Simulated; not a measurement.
# Formation energy of zincblende-structured AcN

Method: r²SCAN, scalar-relativistic; no spin polarisation; PAW, 600 eV, 10×10×10 k-mesh, Gaussian smearing of 0.05 eV; PAW files: the program's generated set soft_2.

The start was a prototype's sites filled with these elements, not a measured cell.

It takes space group F-43m (No. 216, cubic). The conventional cell has a = 5.833 Å, b = 5.833 Å, c = 5.833 Å, α = 90.00°, β = 90.00°, γ = 90.00°. Ac (site symmetry -43m) is surrounded by 4 N at 2.53 Å. Around N (site symmetry -43m) lie 4 Ac at 2.53 Å. (Shells end 15 % past the nearest neighbour.)

The elements were computed in their standard states (gases as isolated molecules) with the same datasets, cutoff and functional (metals past bismuth relaxed, though not below 94.5 % of their measured volumes, the rest of the way estimated from pressure and bulk modulus). Absolute energies hang on the potentials; compare differences alone.

Energy of the relaxed cell (2 atoms, smearing extrapolated to zero): -16430.021 eV. Elements, in eV/atom: Ac -16042.717, N -384.814.

What is the formation energy?

[-16430.021 − (1 × -16042.717 + 1 × -384.814)] / 2 = -1.24 eV/atom, or -120 kJ per mole of atoms.

The value is for 0 K, without zero-point energy and without any correction for the binding of gas molecules. The functional's error in the binding of N₂ enters directly. A negative value shows stability against the elements alone, not against other compounds or structures.

Bader charges against formal ones: Ac +1.89 (+3), N −1.89 (−3). The cations give up 63 % of the formal charge; Bader charges stay under formal ones because the anions' density reaches into the cations' basins, the more so the higher the formal charge and the softer the anion.

Formal charges Ac³⁺, N³⁻ balance and leave closed shells on every ion, so a band insulator is expected, and the gap is 0.52 eV.

Kohn–Sham gaps of semilocal functionals lie under measured ones, often by a third or more. These numbers lack spin–orbit coupling.

Time and hardware: 6 of the runs behind this (r2SCAN single point; inputs of 2 atoms) took 3.7 to 17 s of wall time each (median 3.9 s), on 2 threads (processor not recorded). The program was a development build.
